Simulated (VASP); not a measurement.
# ZnSe: single point with PBEsol

Crystal: ZnSe.

```
Zn Se
1.0
     0.04649    2.84969    2.84969
     2.84969    0.04649    2.84969
     2.84969    2.84969    0.04649
Zn Se
1 1
Cartesian
  0.0079 0.0079 0.0079
  1.4286 1.4286 1.4286
```

The cell was built by a generator and isn't the measured one.

* Program: VASP 6.6.1
* Task: single point
* Functional: PBEsol
* Potentials or basis: VASP PAW PBE potentials, release 64 (Zn, Se)
* Cutoff: 520 eV
* k mesh: 9 × 9 × 9
* Occupations: gaussian, width 0.01 eV
* Spin: no spin polarisation

* Pressure: -0.4 GPa
* Band gap on the k mesh: 1.14 eV, direct

Stress tensor (GPa, compression positive):
```
-0.38 -0.66 -0.66
-0.66 -0.38 -0.66
-0.66 -0.66 -0.38
```

Levels at points of the mesh, in eV from the valence-band top:
```
           k point  band 7  band 8  band 9  band 10  band 11  band 12
(0.00, 0.00, 0.00)   -0.15    0.00    0.00     1.14     5.50     5.78
```

Run time: 34 s on 1 thread of Intel(R) Xeon(R) 6975P-C (Granite Rapids), with other jobs on the host, peak memory 0.2 GiB.

Caveat: the PAW data sets were made with another functional, which shifts forces and pressure a little. PBEsol gaps usually lie below the measured ones, often by a third to a half.
